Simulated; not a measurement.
# Two states of SrCrO₃

```yaml
crystal:
  lattice:
    - [3.74589, 0.00000, 0.00000]
    - [0.00000, 3.74589, 0.00000]
    - [0.00000, 0.00000, 7.49178]
  atoms:
    - { symbol: Cr, position: [0.00000, 0.00000, 0.00000] }
    - { symbol: Cr, position: [0.00000, 0.00000, 0.50000] }
    - { symbol: O, position: [0.50000, 0.00000, 0.00000] }
    - { symbol: O, position: [0.50000, 0.00000, 0.50000] }
    - { symbol: O, position: [0.00000, 0.50000, 0.00000] }
    - { symbol: O, position: [0.00000, 0.50000, 0.50000] }
    - { symbol: O, position: [0.00000, 0.00000, 0.25000] }
    - { symbol: O, position: [0.00000, 0.00000, 0.75000] }
    - { symbol: Sr, position: [0.50000, 0.50000, 0.25000] }
    - { symbol: Sr, position: [0.50000, 0.50000, 0.75000] }
```

The numbers come from plane-wave PAW DFT: PBE, 420 eV, 6×6×3 Γ-centred k points, fermi-dirac occupations (width 0.0754 eV). Nothing was relaxed.

State A: Cr1 up, Cr2 down (collinear spin). State B: Cr1 up, Cr2 up (collinear spin).

Task: Compare the two self-consistent states.

Result: State A is lower by 19.6 meV an atom at zero smearing.

```csv
state,free energy (meV/atom),largest moment in a small sphere (μB),net moment (μB/cell),gap on mesh (eV),pressure (GPa),largest force (eV/Å)
A,0.0,1.36,0.00,metal,14.6,0.00
B,19.5,1.41,3.71,metal,15.4,0.00
```

Origin: a known structure type with other elements, at an estimated volume, so it need not be a known compound. Caveats: semilocal functionals often miss the gap of such magnets; atoms or cell far from equilibrium.

Timing: of two timed runs behind this (inputs of 10 atoms), the shorter took 37 s of wall time and the longer 82 s, on 2 threads (processor not recorded). The program was a development build.
